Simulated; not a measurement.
input.yaml

```yaml
crystal:
  lattice:
    - [2.4311455334, 0.0, 0.0]
    - [-1.2155727667, 2.1054337922, 0.0]
    - [0.0, 0.0, 3.916558484]
  atoms:
    - { symbol: Co, position: [0.3333333333, 0.6666666667, 0.25] }
    - { symbol: Co, position: [0.6666666667, 0.3333333333, 0.75] }
hamiltonian:
  xc: lda
  pseudopotentials:
    kind: paw
    paw:
      Co: "pseudopotentials/Co.paw"
basis:
  ecutwfc: 420
  fft_grid_basis: typed
kpoints:
  mp_grid: { grid: [25, 25, 13], shift: [0, 0, 0] }
magnetization:
  spin_polarized: false
scf:
  occupations: { method: fermi_dirac, width: 0.1 }
output:
  stress: true
```

Output

```
Warning: the record states the generating functional pbe (its physics header spells it `PBE`), which answers neither for hamiltonian.xc's functional nor for the lda family's — results may be inconsistent (PPs are generated against a specific XC)
Engine: dft, x86_64-unknown-linux-gnu
Pseudopotentials: kind: paw
Pseudopotential: Co, paw, valence charge 17, recommended cutoff 420 eV (normal) 
Functional definition: SPW92
  exchange = slater_x
  correlation = pw_c
Crystal: 2 atoms, lattice volume = 20.047 Å³
Basis set: ecut = 420 eV, 391 PW (Γ)
Bands: 21, of which v1, the nominal top of the filled ones, is band 17 counted from 1 (16 counted from 0)
Symmetry: 24 space group operations
Space group: P63/mmc (ITA 194), of the structure as read, at distance tolerance 2.7e-5 Å
k-points: 455 of 8125
Non-local potential: Co, projectors of the file, l = 0: 3, l = 1: 2, l = 2: 3, l = 3: 1
PAW form: soft (Blöchl's): semilocal exchange-correlation on the pseudo side does not see the compensation charge
PAW frozen core: Co, regenerated for the run's functional, and the local potential with it (the file was generated under x = pbe(κ = 0.804, μ = 0.2195149727645171), c = pbe(β = 0.06672455060314922))
PAW one-centre angular grid: Co, 590 points (default); XC on 64 Gauss nodes
Initial density: superposition of atomic densities (neutral atoms: chi_scale 0, normalization atom), corrected by the library's trained network
Initial wavefunctions: pseudopotential atomic-orbital guess
Functional: x = slater, c = lda
SCF iter   1: F=—  HF=-10125.377202 eV  |F-HF|=—  |Δ(HF+E_count)|=         —  Δρ=2.37e-2  dr2=4.81e-2  ethr=1.77e-3  ⟨swp⟩=4.3  Hψ=35070  notcnv=0
SCF iter   2: F=—  HF=-10125.369011 eV  |F-HF|=—  |Δ(HF+E_count)|=   8.19e-3  Δρ=8.45e-3  dr2=5.90e-3  ethr=1.41e-4  ⟨swp⟩=2.9  Hψ=18292  notcnv=0
SCF iter   3: F=—  HF=-10125.368131 eV  |F-HF|=—  |Δ(HF+E_count)|=   8.80e-4  Δρ=1.01e-3  dr2=6.53e-5  ethr=1.74e-5  ⟨swp⟩=2.6  Hψ=16044  notcnv=0
SCF iter   4: F=—  HF=-10125.368116 eV  |F-HF|=—  |Δ(HF+E_count)|=   1.51e-5  Δρ=1.33e-4  dr2=8.30e-7  ethr=1.92e-7  ⟨swp⟩=2.1  Hψ=15059  notcnv=0
SCF iter   5: F=—  HF=-10125.368117 eV  |F-HF|=—  |Δ(HF+E_count)|=   5.41e-7  Δρ=8.39e-5  dr2=3.19e-7  ethr=2.44e-9  ⟨swp⟩=2.3  Hψ=15759  notcnv=0
SCF iter   6: F=-10125.368116 eV  HF=-10125.368116 eV  |F-HF|=1.34e-9  |Δ(HF+E_count)|=   1.26e-7  Δρ=6.19e-6  dr2=1.79e-9  ethr=2.94e-10  ⟨swp⟩=3.2  Hψ=37287  notcnv=0
SCF 1 converged in 6 iterations: F = -10125.368116 eV  dr2 = 1.79e-9
SCF converged after 6 iterations
Free energy (F): -10125.368116 eV
Harris-Foulkes:  -10125.368116 eV  (|F-HF|=1.34e-9)
Internal energy: -10125.198932 eV  (E = F + TS)
E sigma→0 (E₀):  -10125.283524 eV
Entropy (-TS):   -0.169184 eV (-84.592 meV/atom)
Fermi energy:    20.106519 eV
--- Per-component energies (eV) ---
  E_band       = -437.051196
  E_kinetic    = 913.249903
  E_local      = -5442.769351  (includes V_loc(G=0)·N_el)
  E_nonlocal   = 915.761503
  E_hartree    = 2282.212377
  E_xc         = -317.213013
  E_vxc        = -411.829773  (∫ρ·V_xc dr)
  E_paw        = -2903.076072  (= ΣΔE_a)
  E_vpaw       = -975.888179  (= ΣTr[D̂ρ^β])
  E_aug_tail   = 0.000064  (compensation charges beyond the density's cutoff)
  E_ewald      = -5574.200845
  E_core_change = 0.836501  (= ΣΔE_core)
  E_smearing   = -0.169184  (= −TS)
  E_closure    = -0.000000  (closes the sum)
  Σ components = -10125.368116   (vs F -10125.368116, Δ=0.00e0)
--- Stress (GPa, compression-positive) ---
      -11.021410      -0.000000       0.000000
       -0.000000     -11.021410       0.000000
        0.000000       0.000000     -11.287594
  P = ⅓ Tr σ = -11.1101 GPa (-111.101 kbar)
```

Run time: a run of the calculation behind this (2 atoms in its input) took 1.6 s on 4 threads (processor not recorded). The program was a development build.
